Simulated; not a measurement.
Input and output of a band-structure calculation on LaYN2, ordered on the wurtzite lattice (Pmc2_1) with 8 atoms a cell (PBE). Cell and atoms come from a relaxation with r2SCAN.

Input file:
```yaml
crystal:
  lattice:
    - [4.056621644, 0.0, 0.0]
    - [0.0, 7.18702999, 0.0]
    - [0.0, 0.0, 5.3470570973]
  atoms:
    - { symbol: "Y", position: [0.0, 0.3417954713, 0.0344495888] }
    - { symbol: La, position: [0.5, 0.8297182049, 0.0419492459] }
    - { symbol: La, position: [0.5, 0.1702817951, 0.5419492459] }
    - { symbol: "Y", position: [0.0, 0.6582045287, 0.5344495888] }
    - { symbol: "N", position: [0.0, 0.3456408106, 0.6000226015] }
    - { symbol: "N", position: [0.5, 0.8171072805, 0.5735785638] }
    - { symbol: "N", position: [0.5, 0.1828927195, 0.0735785638] }
    - { symbol: "N", position: [0.0, 0.6543591894, 0.1000226015] }
kpoints:
  mp_grid: { grid: [6, 4, 6] }
  band_path:
    path:
      - [[0.0, 0.0, 0.0], [0.5, 0.0, 0.0], [0.5, 0.5, 0.0], [0.0, 0.5, 0.0], [0.0, 0.0, 0.0], [0.0, 0.0, 0.5], [0.5, 0.0, 0.5], [0.5, 0.5, 0.5], [0.0, 0.5, 0.5], [0.0, 0.0, 0.5]]
      - [[0.5, 0.0, 0.0], [0.5, 0.0, 0.5]]
      - [[0.0, 0.5, 0.0], [0.0, 0.5, 0.5]]
      - [[0.5, 0.5, 0.0], [0.5, 0.5, 0.5]]
    npoints: 10
hamiltonian:
  xc: pbe
scf:
  occupations: { method: fermi_dirac, width: 0.02 }
  n_extra_bands: 6
output:
  forces: true
  stress: true
  eigenvalues: true
```

Run as `dft run input.yaml --threads 4 --pin off --max-ram 6451MiB --backend cpu --events-out ev --progress --plain --runs-dir out`. It took 21 s on 4 threads of Arm Neoverse V1 (shared host), load about 0.6 per core; peak host memory 0.71 GiB.

Abridged output:
```
Functional definition: PBE
  parameter kappa = 0.804
  parameter beta = 0.06672455060314922
  exchange = pbe_x(kappa = kappa, mu = beta*pi^2/3)
  correlation = pbe_c(beta = beta)
Crystal: 8 atoms, lattice volume = 155.894 Å³
Basis set: ecut = 420 eV, 3041 PW (Γ)
Bands: 38, of which v1, the nominal top of the filled ones, is band 32 counted from 1 (31 counted from 0)
Symmetry: 4 space group operations
Space group: Pmc21 (ITA 26)
k-points: 48 of 144 (time reversal used)
SCF converged after 8 iterations
Free energy (F): -21744.850759 eV
Fermi energy:    10.250104 eV
--- Forces (eV/Å), atoms counted from 1 ---
  atom   1  Y       0.00000      0.00334    -0.01834
  atom   2  La      0.00000    -0.00845    -0.03522
  atom   3  La      0.00000      0.00845    -0.03522
  atom   4  Y       0.00000    -0.00334    -0.01834
  atom   5  N       0.00000    -0.03732      0.02559
  atom   6  N       0.00000      0.03556      0.02798
  atom   7  N       0.00000    -0.03556      0.02798
  atom   8  N       0.00000      0.03732      0.02559
--- Stress (GPa, compression-positive) ---
        0.516537       0.000000       0.000000
        0.000000       0.498084       0.000000
        0.000000       0.000000       0.705189
  P = ⅓ Tr σ = 0.5733 GPa (5.733 kbar)
```

Levels along the path, in eV from the valence top (v1 is the last filled band, c1 the first empty one):

| point | distance (1/Å) | v3 | v2 | v1 | c1 | c2 |
| --- | --- | --- | --- | --- | --- | --- |
| Γ | 0.00 | -0.47 | -0.37 | -0.06 | 1.58 | 2.19 |
| · | 0.39 | -0.52 | -0.40 | -0.15 | 1.67 | 1.83 |
| X | 0.77 | -0.38 | -0.30 | -0.11 | 1.71 | 1.78 |
| · | 0.99 | -0.47 | -0.23 | -0.09 | 1.77 | 1.95 |
| S | 1.21 | -0.51 | -0.17 | 0.00 | 1.92 | 2.37 |
| · | 1.60 | -0.68 | -0.37 | -0.14 | 1.82 | 2.13 |
| Y | 1.99 | -1.01 | -0.41 | -0.11 | 2.18 | 2.43 |
| · | 2.20 | -0.66 | -0.38 | -0.08 | 1.88 | 2.29 |
| Γ | 2.42 | -0.47 | -0.37 | -0.06 | 1.58 | 2.19 |
| · | 2.72 | -0.95 | -0.84 | -0.58 | 2.01 | 2.59 |
| Z | 3.01 | -1.39 | -0.76 | -0.76 | 2.59 | 2.59 |
| · | 3.40 | -1.30 | -0.71 | -0.71 | 2.32 | 2.32 |
| U | 3.79 | -0.74 | -0.70 | -0.70 | 2.57 | 2.57 |
| · | 4.00 | -0.80 | -0.52 | -0.52 | 2.68 | 2.68 |
| R | 4.22 | -0.87 | -0.38 | -0.38 | 2.82 | 2.82 |
| · | 4.61 | -1.31 | -0.83 | -0.83 | 2.91 | 2.91 |
| T | 5.00 | -1.49 | -1.34 | -1.34 | 2.90 | 2.90 |
| · | 5.22 | -1.50 | -0.96 | -0.96 | 2.74 | 2.74 |
| Z | 5.43 | -1.39 | -0.76 | -0.76 | 2.59 | 2.59 |
| X | 5.43 | -0.38 | -0.30 | -0.11 | 1.71 | 1.78 |
| · | 5.67 | -0.57 | -0.48 | -0.42 | 1.97 | 2.10 |
| · | 5.96 | -0.73 | -0.70 | -0.66 | 2.54 | 2.56 |
| U | 6.02 | -0.74 | -0.70 | -0.70 | 2.57 | 2.57 |
| Y | 6.02 | -1.01 | -0.41 | -0.11 | 2.18 | 2.43 |
| · | 6.20 | -1.11 | -0.77 | -0.49 | 2.26 | 2.62 |
| · | 6.49 | -1.49 | -1.31 | -1.30 | 2.71 | 3.02 |
| T | 6.61 | -1.49 | -1.34 | -1.34 | 2.90 | 2.90 |
| S | 6.61 | -0.51 | -0.17 | 0.00 | 1.92 | 2.37 |
| · | 6.73 | -0.57 | -0.34 | -0.03 | 1.99 | 2.45 |
| · | 7.02 | -0.78 | -0.48 | -0.24 | 2.60 | 2.76 |
| R | 7.20 | -0.87 | -0.38 | -0.38 | 2.82 | 2.82 |

With PBE the valence top lies at S and the conduction bottom at Γ, 1.58 eV higher; the smallest vertical gap, at Γ, is 1.64 eV. The gap is the least over the mesh and the extra points. With the atoms held, the mean pressure is +0.57 GPa (compression positive). The largest force is 0.05 eV/Å.

The calculation is spin-unpolarised, and the structure need not be a phase that has been made.

The runs are scalar-relativistic, without spin-orbit coupling.
